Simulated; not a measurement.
Relaxation: FeF₂

The command:

```bash
dft run input.yaml --threads 2 --pin off --max-ram 4096MiB --backend cpu --events-out ev --progress --plain --runs-dir out
```

input.yaml:

```yaml
crystal:
  lattice:
    - [4.84513667, 0.0, 0.0]
    - [0.0, 4.84513667, 0.0]
    - [0.0, 0.0, 3.18495871]
  atoms:
    - { symbol: Fe, position: [0.0, 0.0, 0.0], spin: 4.0 }
    - { symbol: Fe, position: [0.5, 0.5, 0.5], spin: -4.0 }
    - { symbol: F, position: [0.304, 0.304, 0.0] }
    - { symbol: F, position: [0.696, 0.696, 0.0] }
    - { symbol: F, position: [0.804, 0.196, 0.5] }
    - { symbol: F, position: [0.196, 0.804, 0.5] }
kpoints:
  mp_grid: { grid: [5, 5, 7], shift: [0, 0, 0] }
magnetization:
  spin_polarized: true
scf:
  occupations: { method: fermi_dirac }
  lower_state_search: "off"
hamiltonian:
  pseudopotentials: { kind: paw }
  xc: pbe
  hubbard:
    projectors: all-electron-ortho-atomic
    sites: [{ species: Fe, l: d, u_eff: 6.25 }]
basis:
  ecutwfc: 420
  fft_grid_basis: typed
relax:
  max_steps: 40
  cell: { p_target: 5.0 }
output:
  forces: true
  stress: true
  eigenvalues: true
  bader: true
  populations: true
  elf: true
  write_potential: true
  volumetric_format: npy
  dos:
    e_range: [-12, 8]
    de: 0.05
    projected: { site_lists: { F: [F], Fe: [Fe] } }
checkpoint:
  read: saved_state
```

Origin of the cell: a known structure type with other elements, at an estimated volume, so it need not be a known compound.

The smearing width isn't typed, so it takes its default of 0.1 eV.

The saved state is a converged single point of the same cell, with its larger moments on Fe1 up, Fe2 down.

Excerpt of the output:

```
Fe: projections on atomic orbitals take those of the free atom [Ne] 3s2 3p6 3d6 4s2, of charge +0.00 (hamiltonian.pseudopotentials.projection_atoms); the dataset's partial waves leave at most […]
F: projections on atomic orbitals take those of the free atom [He] 2s2 2p5, of charge +0.00 (hamiltonian.pseudopotentials.projection_atoms); the dataset's partial waves leave at most 1.6e-8 o […]
Pseudopotentials: kind: paw
Pseudopotential: Fe, paw, valence charge 16, recommended cutoff 420 eV (normal), Fe.paw
Pseudopotential: F, paw, valence charge 7, recommended cutoff 420 eV (normal), F.paw
Functional definition: PBE
  exchange = pbe_x(kappa = kappa, mu = beta*pi^2/3)
  correlation = pbe_c(beta = beta)
Crystal: 6 atoms, lattice volume = 74.768 Å³
Basis set: ecut = 420 eV, 1447 PW (Γ), exchange–correlation on 72×72×48 points (8 copies of the dense FFT grid, shifted against one another)
Bands: 41, of which v1, the nominal top of the filled ones, is band 30 counted from 1 (29 counted from 0)
[… 10 lines left out …]
Starting moments: Σ|m| = 8 μB on 2 of 6 sites; this step starts from the density that it was given
Functional: x = pbe(κ = 0.804, μ = 0.219515), c = pbe(β = 0.066725)
SCF iter   1: F=—  HF=-12192.299407 eV  Δρ=1.61e-2  dr2=2.59e-2  dr2_m=8.43e-2  M=0.000 μB ∫|m|=7.794 μB
SCF iter   2: F=—  HF=-12192.905674 eV  Δρ=8.35e-3  dr2=1.26e-2  dr2_m=1.12e-3  M=-0.000 μB ∫|m|=7.793 μB
SCF iter   3: F=—  HF=-12193.130208 eV  Δρ=1.45e-3  dr2=4.60e-4  dr2_m=4.53e-5  M=-0.000 μB ∫|m|=7.794 μB
SCF iter   4: F=—  HF=-12193.145876 eV  Δρ=2.65e-4  dr2=5.79e-5  dr2_m=2.44e-6  M=-0.000 μB ∫|m|=7.795 μB
SCF iter   5: F=—  HF=-12193.146152 eV  Δρ=8.56e-5  dr2=1.04e-5  dr2_m=3.46e-7  M=-0.000 μB ∫|m|=7.795 μB
SCF iter   6: F=—  HF=-12193.146166 eV  Δρ=6.30e-5  dr2=6.01e-6  dr2_m=1.69e-7  M=-0.000 μB ∫|m|=7.795 μB
SCF iter   7: F=—  HF=-12193.146187 eV  Δρ=1.56e-5  dr2=7.37e-7  dr2_m=2.21e-8  M=0.000 μB ∫|m|=7.795 μB
SCF iter   8: F=-12193.146189 eV  HF=-12193.146188 eV  Δρ=7.56e-6  dr2=9.61e-8  dr2_m=1.01e-8  M=0.000 μB ∫|m|=7.795 μB
SCF iter   9: F=-12193.146189 eV  HF=-12193.146189 eV  Δρ=5.30e-6  dr2=2.38e-8  dr2_m=4.43e-9  M=0.000 μB ∫|m|=7.795 μB
SCF iter  10: F=-12193.146189 eV  HF=-12193.146189 eV  Δρ=3.68e-6  dr2=9.69e-9  dr2_m=3.13e-9  M=-0.000 μB ∫|m|=7.795 μB
relax step   1: F+E_penalty+E_count = -12193.146189 eV  Δ(F+E_penalty+E_count) = +0.000e0 eV  max|allowed force component| = 3.067e-1 eV/Å  Δτ_max = 0.0000 Å  P = +5.605 GPa  Ω = 74.768 Å³  ( […]
relax step   2: F+E_penalty+E_count = -12193.184025 eV  Δ(F+E_penalty+E_count) = -3.784e-2 eV  max|allowed force component| = 2.361e-1 eV/Å  Δτ_max = 0.0027 Å  P = +5.229 GPa  Ω = 74.719 Å³ […]
relax step   3: F+E_penalty+E_count = -12193.191965 eV  Δ(F+E_penalty+E_count) = -7.940e-3 eV  max|allowed force component| = 8.279e-3 eV/Å  Δτ_max = 0.0243 Å  P = +6.239 GPa  Ω = 73.735 Å³ […]
relax step   4: F+E_penalty+E_count = -12193.215477 eV  Δ(F+E_penalty+E_count) = -2.351e-2 eV  max|allowed force component| = 2.817e-4 eV/Å  Δτ_max = 0.0007 Å  P = +5.000 GPa  Ω = 74.495 Å³ […]
relax step   5: F+E_penalty+E_count = -12193.218837 eV  Δ(F+E_penalty+E_count) = -3.359e-3 eV  max|allowed force component| = 9.460e-4 eV/Å  Δτ_max = 0.0000 Å  P = +5.064 GPa  Ω = 74.495 Å³  stress off target by 4.78e-1 GPa […]
relax step   6: F+E_penalty+E_count = -12193.219292 eV  Δ(F+E_penalty+E_count) = -4.547e-4 eV  max|allowed force component| = 4.017e-3 eV/Å  Δτ_max = 0.0044 Å  P = +5.001 GPa  Ω = 74.482 Å³ […]
relax step   7: F+E_penalty+E_count = -12193.219077 eV  Δ(F+E_penalty+E_count) = +2.142e-4 eV  max|allowed force component| = 3.889e-3 eV/Å  Δτ_max = 0.0000 Å  P = +5.001 GPa  Ω = 74.482 Å³  stress off target by 2.50e-2 GPa […]
SCF 7 converged in 8 iterations: F = -12193.219077 eV  dr2 = 2.43e-11
basis re-selected at this cell: Δ(F+E_penalty+E_count) = +2.142e-4 eV, ΔP = -0.000 GPa vs the last step (what re-selecting the basis moved, of the pressure what is left beyond the Pulay corre […]
SCF converged after 8 iterations
Magnetization: 0.0000 μB (30.0000 up, 30.0000 down)
Absolute magnetization: 7.7813 μB (∫|ρ↑−ρ↓|, with the PAW one-centre terms)
Spin contamination: 3.9933 ħ² per cell (⟨S²⟩ above its minimum at these occupations)
Per-site moments (μB) at R_I (Å): [(3.446953, 0.831607), (-3.446953, 0.831607), (-0.007472, 0.831607), (-0.007472, 0.831607), (0.007472, 0.831607), (0.007472, 0.831607)]
Free energy (F): -12193.219077 eV
Harris-Foulkes:  -12193.219077 eV  (|F-HF|=2.55e-11)
Internal energy: -12193.219077 eV  (E = F + TS)
E sigma→0 (E₀):  -12193.219077 eV
Fermi energy:    7.410280 eV
--- Per-component energies (eV) ---
  E_band       = -931.932296
  E_kinetic    = 1499.870015
  E_local      = -8159.453621  (includes V_loc(G=0)·N_el)
  E_nonlocal   = 764.607043
  E_hartree    = 3289.351704
  E_xc         = -544.316350
  E_vxc        = -698.203603  (∫ρ·V_xc dr)
  E_hubbard    = 1.166174  (on-site DFT+U / exact-exchange correction)
  E_vhub       = -36.206196  (the Hubbard potential's part of the band-sum identity)
  E_paw        = -3548.802931  (= ΣΔE_a)
  E_vpaw       = -881.258935  (= ΣTr[D̂ρ^β])
  E_aug_tail   = 0.009863  (compensation charges beyond the density's cutoff)
  E_ewald      = -5495.650974
  E_smearing   = -0.000000  (= −TS)
  Σ components = -12193.219077   (vs F -12193.219077, Δ=0.00e0)
--- Forces (eV/Å), atoms counted from 1 ---
  atom   1  Fe     0.000000     0.000000     0.000000
  atom   2  Fe     0.000000     0.000000     0.000000
  atom   3  F     -0.003889    -0.003889     0.000000
  atom   4  F      0.003889     0.003889     0.000000
  atom   5  F     -0.003885     0.003885     0.000000
  atom   6  F      0.003885    -0.003885     0.000000
  max |Σ_I F_I| component: 1.30e-18 eV/Å
--- Stress (GPa, compression-positive) ---
        4.988364      -0.000015       0.000000
       -0.000015       4.988364       0.000000
        0.000000       0.000000       5.024982
  P = ⅓ Tr σ = 5.0006 GPa (50.006 kbar)
Occupation matrices written to <dir>
--- Relaxed structure (5 steps of the walk, 5 accepted, 2 SCFs on fresh bases) ---
  F+E_penalty+E_count = -12193.219077 eV   max|allowed force component| = 3.889e-3 eV/Å   (the final SCF, on the basis selected at the relaxed cell)
  cell:  # Å, volume = 74.4817 Å³
    - [4.742558, 2.249e-7, 0.0]
    - [2.249e-7, 4.742558, 0.0]
    - [0.0, 0.0, 3.311497]
  atoms:
    - { symbol: Fe, position: [1.268e-19, 1.044e-19, 0.0] }
    - { symbol: Fe, position: [0.5, 0.5, 0.5] }
    - { symbol: F, position: [0.300585, 0.300585, 0.0] }
    - { symbol: F, position: [0.699415, 0.699415, 0.0] }
    - { symbol: F, position: [0.800585, 0.199415, 0.5] }
    - { symbol: F, position: [0.199415, 0.800585, 0.5] }
--- Löwdin populations: 6 sites ---
  site symbol       q [e]    m [muB]
     0     Fe     14.5719     3.7974
     1     Fe     14.5719    -3.7974
     2      F      7.6647    -0.0098
     3      F      7.6647    -0.0098
     4      F      7.6647     0.0098
     5      F      7.6647     0.0098
  spilling = 0.003293 (of n_electrons = 60.000000)
--- Bader charges: 6 sites ---
  site symbol  charge [e]  shift [e]    m [muB]
     0     Fe      1.5914     0.0009     3.7630
     1     Fe      1.5914     0.0009    -3.7630
     2      F     -0.7957     0.0005    -0.0095
     3      F     -0.7957     0.0005    -0.0095
     4      F     -0.7957     0.0005     0.0095
     5      F     -0.7957     0.0005     0.0095
  estimated error of the sums over rays = 2.4e-4 e
```

Before:

Space group P4_2/mnm (No. 136); the run's cell has a = 4.845 Å, b = 4.845 Å, c = 3.185 Å, α = 90.00°, β = 90.00°, γ = 90.00°. Shortest distances: F–Fe 2.08 Å, F–F 2.69 Å, Fe–Fe 3.18 Å.

After:

Space group P4_2/mnm (No. 136); the run's cell has a = 4.743 Å, b = 4.743 Å, c = 3.311 Å, α = 90.00°, β = 90.00°, γ = 90.00°. Shortest distances: F–Fe 2.02 Å, F–F 2.67 Å, Fe–Fe 3.31 Å.

```
Enthalpy lowered by                                     : 13.6 meV/atom
Volume change                                           : -0.38 %
Final pressure                                          : 5.00 GPa
Relaxation steps listed                                 : 7
Gap on the mesh                                         : 4.25 eV
Site moments at the end (small spheres, which read low) : Fe1 +3.4, Fe2 -3.4 μB
Total moment                                            : 0.00 μB
```

Caveats: the magnetic state was chosen at the start cell and may not be the lowest after relaxing; the relaxation held the start's symmetry, so the end may be a saddle point.

The run took 2.3 min on 2 threads of Arm Neoverse N1, with other jobs on the host, peak memory 0.59 GiB, from a saved density.
